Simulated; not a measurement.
# A single-point run on Y2Ti2S2O5

Aim: for Y2Ti2S2O5, derived from a known structure by exchanging atoms, find whether it is a metal or has a gap, how the charge is shared and how far the cell is from equilibrium. The atoms and the cell stay fixed.

Program: an electronic-structure code. Level of theory: DFT, PBE, collinear spin, plane waves, PAW. These are calculated values, not measurements.

### 1 The system as given

Cell: a = 3.918 Å, b = 3.916 Å, c = 12.160 Å, α = 80.74°, β = 80.72°, γ = 89.98°. First neighbours, in Å of the first eight atoms: Y1: 4 O at 2.28 to 2.72, 5 S at 2.76 to 3.07; Y2: 4 O at 2.30 to 2.73, 5 S at 2.95 to 3.10; S3: 5 Y at 2.76 to 3.10; S4: 5 Y at 2.94 to 2.98, 1 Ti at 3.18; O5: 2 Ti at 2.03 to 2.26, 1 Y at 2.28; O6: 2 Ti at 1.92 to 2.18, 1 Y at 2.55; O7: 2 Ti at 1.92 to 2.16, 1 Y at 2.49; O8: 2 Ti at 1.86 to 2.26, 1 Y at 2.30.

Its coordinates follow in the input file.

It is a restart: the density comes from an earlier run on this cell. In it: no atom with a moment over 0.3 μB. It was the lowest of 2 states met in 3 starts.

### 2 The run

The input, input.yaml:

```yaml
crystal:
  lattice:
    - [0.000777, 3.917797, -0.000314]
    - [3.91648, 0.000777, 0.000257]
    - [1.957852, 1.960236, -11.840645]
  atoms:
    - { symbol: "Y", position: [0.161228, 0.161438, 0.663359] }
    - { symbol: "Y", position: [0.860801, 0.819128, 0.326844] }
    - { symbol: S, position: [0.747994, 0.708519, 0.588187] }
    - { symbol: S, position: [0.31299, 0.272655, 0.415175] }
    - { symbol: O, position: [0.129174, 0.657265, 0.789124] }
    - { symbol: O, position: [0.615737, 0.072426, 0.812415] }
    - { symbol: O, position: [0.915152, 0.353628, 0.18207] }
    - { symbol: O, position: [0.356845, 0.89429, 0.194896] }
    - { symbol: Ti, position: [0.561161, 0.582949, 0.862015], spin: 1.0 }
    - { symbol: Ti, position: [0.463689, 0.471748, 0.147521], spin: 1.0 }
    - { symbol: O, position: [0.53328, 0.474174, 0.004049] }
kpoints:
  mp_grid: { grid: [5, 5, 2], shift: [0.0, 0.0, 0.5] }
magnetization:
  spin_polarized: true
scf:
  occupations: { method: cold, width: 0.0517 }
  lower_state_search: "off"
  max_iter: 200
hamiltonian:
  pseudopotentials: { kind: paw }
  xc: pbe
basis:
  ecutwfc: 420
  fft_grid_basis: typed
output:
  forces: true
  stress: true
  eigenvalues: true
  bader: true
  populations: true
  elf: true
  write_potential: true
  volumetric_format: npy
  dos:
    e_range: [-12, 8]
    de: 0.05
    projected: { site_lists: { O: [O], S: [S], Ti: [Ti], "Y": ["Y"] } }
checkpoint:
  read: saved_state
```

**Question.** What will these runs give? Wanted: largest force; pressure; gap; Bader charges; moments.

The runs gave:

| quantity | value |
| --- | --- |
| largest force | 7.044 eV/Å on Ti9 |
| pressure | -6.4 GPa |
| formation energy (elements from separate runs) | -2.71 eV/atom |
| gap (mesh) | 0.81 eV, direct |
| Bader charges | Y +2.06 to +2.08, S -1.28 to -1.26, O -1.25 to -1.04, Ti +2.18 to +2.19 e |
| moments | none |

**Reading.** There is a gap of 0.81 eV, direct at the points sampled; within 0.7 eV of the edges the states project mainly on S p (75 %) below and Ti d (85 %) above. Forces reach 7.0 eV/Å, so the geometry is far from rest and the levels are not those of the relaxed cell. Ti loses most charge (+2.19 e on average) and S gains most (-1.27 e). The state carries no moments. Set against separate runs on the elements (Y hcp, alpha-S8 (Fddd), O2 molecule, Ti hcp), it forms at -2.71 eV per atom, so it is bound against them, though other compounds may compete.

The gaps are Kohn-Sham values of a semilocal functional, not quasiparticle or optical gaps. Such gaps usually fall short of the measured ones.

Timing: the run behind this (11 atoms in its input) took 83 s (wall time) on 2 threads (processor not recorded). The program was a development build.
